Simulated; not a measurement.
## Calculated gradients around a point defect for BP with Ge replacing B

Defect: Ge replacing B, cell charge +1, 54 atoms; a supercell of BP (zinc blende type, F-43m) built from an entry of the Crystallography Open Database (COD), with the ions relaxed around the defect (PBE).

Space group F-43m (No. 216); a = 13.6140 Å.

```csv
site,Wyckoff,site symmetry,x,y,z
Ge,4a,-43m,0.0000,0.0000,0.0000
B2,48h,..m,0.1687,0.0006,0.1687
B5,16e,.3m,0.3336,0.8336,0.1664
B9,16e,.3m,0.6668,0.6668,0.3332
B15,24f,2.mm,0.5000,0.6663,0.5000
P28,16e,.3m,0.0932,0.9068,0.0932
P29,24g,2.mm,0.2500,0.9168,0.2500
P33,48h,..m,0.5831,0.7494,0.4169
P41,16e,.3m,0.4168,0.5832,0.4168
P54,4c,-43m,0.7500,0.2500,0.7500
```

One atom of each set is listed; the run and its k-mesh use a cell of 54 atoms with edges of 9.63, 9.63, 9.63 Å.

Computed with an electronic-structure code: DFT, r2SCAN, plane waves and PAW, scalar-relativistic, 500 eV cutoff, Γ-centred 3×3×3 k-points, Fermi–Dirac smearing 0.01 eV, cell charge +1.

V_zz is the principal component of the electric field gradient with the largest magnitude, η = (V_xx − V_yy)/V_zz and C_Q = eQV_zz/h.

Moments used: Q(73Ge) = -196.0 mb; Q(11B) = 40.59 mb. A dash for C_Q marks nuclei without such a moment.

**Question.** What gradients do the nuclei at and around the defect feel?

**Answer.** The run is not spin-polarised.

```
site  atoms alike  distance (Å)  to the next image (Å)  V_zz (10²¹ V/m²)     η  C_Q (MHz)
  Ge            1          0.00                   9.63              0.00     –          0
 P28            4          2.20                   7.93              3.15  0.00          –
  B2           12          3.25                   6.38              0.19  0.79      0.182
 P33           12          3.77                   6.71             -0.54  0.89          –
 B15            6          4.54                   7.17            -0.036  0.51     -0.035
 P29            6          4.94                   4.94              0.34  0.40          –
  B9            4          5.56                   5.56            -0.039  0.00     -0.039
  B5            4          5.56                   5.56            -0.066  0.00     -0.065
 P54            1          5.90                   5.90              0.00     –          –
 P41            4          5.90                   5.90             0.071  0.00          –
```

In the pure host every site is cubic and has no gradient, so all of these come from the defect and its images; values under about 0.05 can also be noise of the relaxation.

The impurity has 4 P at 2.20 Å; also 12 B at 3.25 Å.

The defect repeats with the cell of 54 atoms, so it feels its images. P29, B9, B5, P54 and P41 lie about as near to a second image as to the first, so V_zz and η there (zeros too) aren't those beside a lone defect. The relaxation keeps the site symmetry -43m of the start, so the impurity can't leave its site; a start off the site could end lower. A uniform background compensates the cell's charge. Where η is near 1 the sign of V_zz means little. At these positions the forces reach 0.3 eV/Å with r2SCAN.

The run took 3 min of wall time (3 min of CPU time) and 2.3 GiB at its peak, on 1 thread of Arm Neoverse V1 (aarch64; 8 cores open to the job, memory cap 3.0 GiB, no GPU), a shared host with a load of 0.7 a core.
